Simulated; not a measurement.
# What a change of settings does to a run on CdO

The structure comes from a relaxation in the same program, started in the CsCl type. Whether it is a known phase or the ground state wasn't checked. The listed cell was then made from it by scaling, straining or moving an atom.

First run: DFT, PBE, PAW with the program's default frozen-core files, scalar-relativistic.

Command: `dft run input.yaml --threads 1 --pin off --max-ram 2048MiB --backend cpu --events-out ev --progress --plain --runs-dir out` The run took 2.5 s on 1 thread of Arm Neoverse V2, on a shared host, peak memory 0.33 GiB.

```yaml
crystal:
  lattice:
    - [2.9711242586, 0.0, 0.0]
    - [0.0, 2.9711242586, 0.0]
    - [0.0, 0.0, 2.9711242586]
  atoms:
    - { symbol: Cd, position: [0.0, 0.0, 0.0] }
    - { symbol: O, position: [0.5, 0.5, 0.5] }
kpoints:
  mp_grid: { grid: [13, 13, 13] }
scf:
  occupations: { method: fermi_dirac, width: 0.03 }
hamiltonian:
  xc: pbe
  pseudopotentials: { kind: paw }
output:
  forces: true
  stress: true
  eigenvalues: true
  efg: { contact_densities: true }
```

Result: converged; pressure -4.59 GPa; no gap on the k mesh; 6 SCF iterations.

The input is then changed:

```diff
@@ -10,5 +10,6 @@
   mp_grid: { grid: [13, 13, 13] }
 scf:
-  occupations: { method: fermi_dirac, width: 0.03 }
+  occupations: { method: fermi_dirac, width: 0.025 }
+  eigensolver: { kind: davidson }
 hamiltonian:
   xc: pbe
```

Predict the outcome of the changed run.

It converged; energy at zero smearing 0.0 meV/atom from the first run; pressure -4.60 GPa; no gap on the k mesh; 6 SCF iterations.
